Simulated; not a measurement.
Predict the output of the script below (Python API).

The script, `hfrh3.py`:
```python
"""Structural preference of HfRh3 among simple prototypes."""

import dft
import numpy as np
import pandas as pd
import spglib


def fe3al(A, B, a):
    return (
        dft.Lattice.fcc(a)
        .space_group(225)
        .atom(A, [0, 0, 0])
        .atom(B, [0.5, 0.5, 0.5])
        .atom(B, [0.25, 0.25, 0.25])
        .primitive()
    )


def cu3au(A, B, a):
    return (
        dft.Lattice.cubic(a)
        .space_group(221)
        .atom(A, [0, 0, 0])
        .atom(B, [0, 0.5, 0.5])
    )


def reo3(a_site, b_site, a):
    return (
        dft.Lattice.cubic(a)
        .space_group(221)
        .atom(a_site, [0, 0, 0])
        .atom(b_site, [0.5, 0, 0])
    )


def compute(name, crystal):
    calc = (
        crystal.calculation()
        .basis(470)
        .functional("lda")
        .kpoints(spacing=0.3)
        .occupations("fermi_dirac", width=0.05)
        .stress()
        .band_table()
    )
    calc = calc.relax(force_tolerance=0.02, max_steps=40, cell=True)
    return calc.run(threads=1, backend="cpu")


def pressure_gpa(outcome):
    return float(np.trace(outcome.report["stress_gpa"]) / 3)


def volume_per_atom(outcome):
    return abs(np.linalg.det(outcome.lattice.cell_ang)) / len(outcome.lattice.sites)


def space_group(outcome):
    sites = outcome.report["lattice"]["sites"]
    kinds = sorted({site["symbol"] for site in sites})
    cell = (outcome.lattice.cell_ang, [site["position_frac"] for site in sites], [kinds.index(site["symbol"]) for site in sites])
    return spglib.get_spacegroup(cell, symprec=0.01)

# a is a first guess in angstrom
phases = {}
phases["Fe3Al"] = fe3al("Hf", "Rh", 6.21)
phases["Cu3Au"] = cu3au("Hf", "Rh", 3.91)
phases["ReO3"] = reo3("Hf", "Rh", 4.27)

done = {name: compute(name, crystal) for name, crystal in phases.items()}

energy = {name: o.report["energy_sigma0_ev"] / len(o.lattice.sites) for name, o in done.items()}
lowest = min(energy.values())
rows = [(name, len(o.lattice.sites), 1000 * (energy[name] - lowest), pressure_gpa(o), volume_per_atom(o), space_group(o)) for name, o in done.items()]
rows.sort(key=lambda row: row[2])
print(pd.DataFrame(rows, columns=["phase", "atoms", "dE (meV/atom)", "P (GPa)", "V (A^3/atom)", "space group"]).round(4).to_string(index=False))
print("lowest in energy:", rows[0][0])
```

```console
$ python hfrh3.py
phase  atoms  dE (meV/atom)  P (GPa)  V (A^3/atom) space group
Cu3Au      4         0.0000  -0.0061       14.4258 Pm-3m (221)
Fe3Al      4       377.9494  -0.0433       14.8459 Fm-3m (225)
 ReO3      4      2554.9990   0.0274       26.0483 Pm-3m (221)
lowest in energy: Cu3Au
```

Caveats:
- For the metals among these phases the mesh is modest: differences between phases can be off by up to 40 meV an atom.
- Pressure is positive in compression.
- Spin-orbit coupling, which matters for elements this heavy, is left out.
- The cells are built on prototypes, so most aren't the phase found in nature. Rows bear the name of their start, and a relaxation keeps or raises the symmetry. Differences under about 40 meV an atom lie within the error of mesh and functional.
- Wall time of the script: 60 s on 1 thread of Arm Neoverse V1 (shared host), peak memory 0.53 GiB.
